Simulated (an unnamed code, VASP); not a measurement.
TiTe in VASP and in the unnamed code

```xyz
2
Lattice="-0.0469 3.1251 3.1251 3.1251 -0.0469 3.1251 3.0782 3.0782 0.0000" Properties=species:S:1:pos:R:3 pbc="T T T"
Ti    0.0000    0.0000    0.0000
Te    1.5391    1.5391    1.5626
```

Change from the starting cell: xy shear strain of -3 %.

Alike in both runs: task single point; functional PBE; k mesh 10 × 10 × 10; occupations fermi-dirac, width 0.03 eV; no spin polarisation.

```csv
,VASP,unnamed code
version,VASP 6.6.1,unnamed code
potentials or method,"VASP PAW PBE potentials, release 64 (Ti_sv, Te), cutoff 520 eV","all-electron LAPW, scalar-relativistic"
```

VASP gave:

* pressure (GPa): -0.2
* largest component of the traceless stress (GPa): 1.18
* rms of the force components (eV/Å): 0.193

What did the unnamed code give for the same quantities?

Pressure (GPa): 0.0; largest component of the traceless stress (GPa): 1.18; rms of the force components (eV/Å): 0.192.

Atom by atom the forces differ by 0.000 eV/Å (rms over components). The unnamed code ran all-electron here, so the differences hold the error of VASP's frozen core and of both bases.

Spin-orbit coupling is left out, which matters for the levels of Te.
